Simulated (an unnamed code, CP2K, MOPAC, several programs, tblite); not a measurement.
Energy against volume for MgH₂ (anatase), at fixed shape and fractional coordinates, computed by several methods (PBE and r2SCAN, where shown, with plane waves in the unnamed code); the cell shown is that of r2SCAN. With free coordinates or axes held, a curve is too stiff, and on another method's shape its minimum isn't the method's own volume. Space group I4_1/amd (No. 141), tetragonal; conventional cell a = 3.781 Å, c = 9.387 Å, 11.19 Å³ an atom. Around Mg lie 6 H at 1.93–1.97 Å; around H lie 3 Mg at 1.93–1.97 Å. Spin-unpolarised throughout. Whether this structure exists isn't addressed. Energies count from each curve's lowest point; fits are third-order Birch-Murnaghan.

```cif
data_structure
_symmetry_space_group_name_H-M 'I4_1/amd:1'
_symmetry_Int_Tables_number 141
_cell_length_a 3.7813
_cell_length_b 3.7813
_cell_length_c 9.3872
_cell_angle_alpha 90.000
_cell_angle_beta 90.000
_cell_angle_gamma 90.000
_cell_volume 134.22
loop_
_atom_site_label
_atom_site_type_symbol
_atom_site_symmetry_multiplicity
_atom_site_Wyckoff_symbol
_atom_site_fract_x
_atom_site_fract_y
_atom_site_fract_z
_atom_site_occupancy
Mg1 Mg 4 a 0.00000 0.50000 0.25000 1
H1 H 8 e 0.00000 0.50000 0.03982 1
```

PBE, on the shape of its own relaxed cell:
```
V (Å³/atom)  E (meV/atom)
     10.748          6.50
     11.092          1.58
     11.435          0.00
     11.778          1.33
     12.121          5.22
```
V₀ = 11.44 Å³ an atom and B₀ = 45 GPa.

PM7 (MOPAC), on the shape of the cell shown, as a cluster of 108 atoms at the zone centre:
```tsv
V (Å³/atom)	E (meV/atom)
9.843	473.73
10.514	267.43
11.185	129.93
11.856	43.15
12.527	0.00
```
The lowest point is an end point, so the minimum isn't bracketed.

light PBE (260 eV, its own mesh), on the shape of the cell shown:
```csv
V (Å³/atom),E (meV/atom)
10.290,20.54
10.738,7.56
11.185,2.28
11.632,0.00
12.080,4.16
12.527,9.63
```
The points scatter about a smooth fit, as a low cutoff and a light mesh can make them, so no fit is quoted.

PBE/DZVP (CP2K), on the shape of the cell shown:
```tsv
V (Å³/atom)	E (meV/atom)
9.843	29.19
10.514	6.27
11.185	0.00
11.856	6.48
12.527	22.77
```
V₀ = 11.15 Å³ an atom and B₀ = 51 GPa.

GFN1-xTB (tblite), on the shape of the cell shown, as a cluster of 108 atoms at the zone centre:
```
V (Å³/atom)  E (meV/atom)
      9.843        141.50
     10.514         85.92
     11.185         46.97
     11.856         19.66
     12.527          0.00
```
This method gives a far smaller gap than DFT in a full basis, or none.
The lowest point is an end point, so the minimum isn't bracketed.

Wall times, where recorded: PBE single point in the unnamed code (11 runs, 6 atoms), 0.34 to 1.7 s each on 2 threads. They ran on Arm Neoverse V2. Each time covers all that its run computed. The hosts were shared with other jobs. The unnamed code was a development build.
